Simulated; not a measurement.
Level of theory: DFT PBE, scalar-relativistic, plane waves, PAW, and for the lanthanide a 4f-in-core norm-conserving potential. All cells share a 630 eV cutoff and Γ-centred k meshes spaced at most about 0.3 Å⁻¹ (about 0.25 or finer for metals, 2π included). No spin polarisation.

All energies are static (0 K, no zero-point motion).

Problem. Order these relaxed structures of Dy₂Be₃O by energy, lowest first, with the energy over the lowest of them.
A. Space group P-6m2 (No. 187), hexagonal, a = 5.303 Å, c = 5.073 Å. Dy on its first site is surrounded by 3 Dy at 3.06 Å and 6 Be at 3.24 Å; Dy on its second site is surrounded by 2 Be at 2.54 Å, 3 Dy at 3.06 Å and 6 Be at 3.24 Å; Be on a site of symmetry 3m has 1 O at 1.47 Å, 1 Be at 2.14 Å, 1 Be at 2.94 Å and 6 Dy at 3.24 Å; around O lie 2 Be at 1.47 Å; 1 more site not described.
B. Space group P6/mmm (No. 191), hexagonal, a = 4.544 Å, c = 5.186 Å. Dy has 3 O at 2.62 Å, 3 Dy at 2.62 Å and 6 Be at 2.91 Å; Be has 4 Be at 2.27 Å and 4 Dy at 2.91 Å; O has 6 Dy at 2.62 Å.

Solution. A (0 meV/atom), B (47 meV/atom). Counting Be or Dy atoms around O (for each partner element, those within 1.25 times its shortest distance or 1.15 times the sum of covalent radii, where it is the nearest in units of that sum or under 1.3): A has O 2; B has O 6. Both come from invented guesses. The lowest form computed isn't among them: it has space group R-3m (No. 166), 14.7 Å³/atom and lies 0.94 eV/atom below the best shown. Even the lowest of the cells shown lies +0.30 eV/atom against the elements.

Cells relaxed within their symmetry can be saddle points. Some structure types and database cells were kept out of the candidates from the start, so a known form may be missing.

The lanthanide is trivalent by construction, without f bands, f moments or other valences. The reference runs of the other elements, and any phases without the lanthanide, used 420 eV, which shifts energies against them by under 10 meV/atom. The lanthanide's reference is the lowest of its hcp, dhcp and fcc cells.
